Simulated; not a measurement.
# Na2Te (antiCdI2): a single-point run

The task is a single-point run on Na2Te (antiCdI2). The structure is shown as the input types it.

Computed with an electronic-structure code (DFT PBE, scalar-relativistic, plane waves, PAW, unless a step's input says otherwise).

### 1 The starting structure

The structure is trigonal, space group P-3m1 (No. 164). Conventional cell: a = 3.496 Å, b = 3.496 Å, c = 3.579 Å, α = 90.00°, β = 90.00°, γ = 120.00°. Around Na (site symmetry 3m) lie 3 Te at 2.16 Å. Te (site symmetry -3m) has 6 Na at 2.16 Å in its first shell of neighbours.

As a file:

```cif
data_structure
_symmetry_space_group_name_H-M 'P-3m1'
_symmetry_Int_Tables_number 164
_cell_length_a 3.4961
_cell_length_b 3.4961
_cell_length_c 3.5793
_cell_angle_alpha 90.000
_cell_angle_beta 90.000
_cell_angle_gamma 120.000
_cell_volume 37.89
loop_
_atom_site_label
_atom_site_type_symbol
_atom_site_symmetry_multiplicity
_atom_site_Wyckoff_symbol
_atom_site_fract_x
_atom_site_fract_y
_atom_site_fract_z
_atom_site_occupancy
Na1 Na 2 d 0.33333 0.66667 0.21224 1
Te1 Te 1 a 0.00000 0.00000 0.00000 1
```

### 2 The run

The input, input.yaml:

```yaml
crystal:
  lattice:
    - [3.49609245, 0.0, 0.0]
    - [-1.74804623, 3.02770488, 0.0]
    - [0.0, 0.0, 3.57926563]
  atoms:
    - { symbol: Na, position: [0.3333333333333, 0.6666666666667, 0.2122359697] }
    - { symbol: Na, position: [0.6666666666667, 0.3333333333333, 0.7877640303] }
    - { symbol: Te, position: [0.0, 0.0, 0.0] }
basis:
  ecutwfc: 420
  ecutrho_ratio: 4
kpoints:
  mp_grid: { grid: [8, 8, 8] }
hamiltonian:
  xc: pbe
scf:
  occupations: { method: gaussian, width: 0.05 }
  max_iter: 75
output:
  forces: true
  stress: true
```

Run with:

```sh
$ dft run input.yaml --threads 2 --pin off --max-ram 2662MiB --backend cpu --events-out ev --progress --plain --runs-dir out
```

What happens when this is run?

The run converged and reported no error. It gives a pressure of 167 GPa and a largest force of 8.8 eV/Å, which is large; a structure far from rest gives such values too, whatever the setting.

The structure is squeezed far below its natural size. The shortest distance in the input is 2.16 Å, between atoms 1 (Na) and 3 (Te).

What to do: restore the intended size.

Timing: of two timed runs behind this (inputs of 3 atoms), the shorter took 1.5 s of wall time and the longer 29 s, on 2 threads of Arm Neoverse V1. For example: PBE single point, 29 s. The hosts were shared with other jobs. The program was a development build.
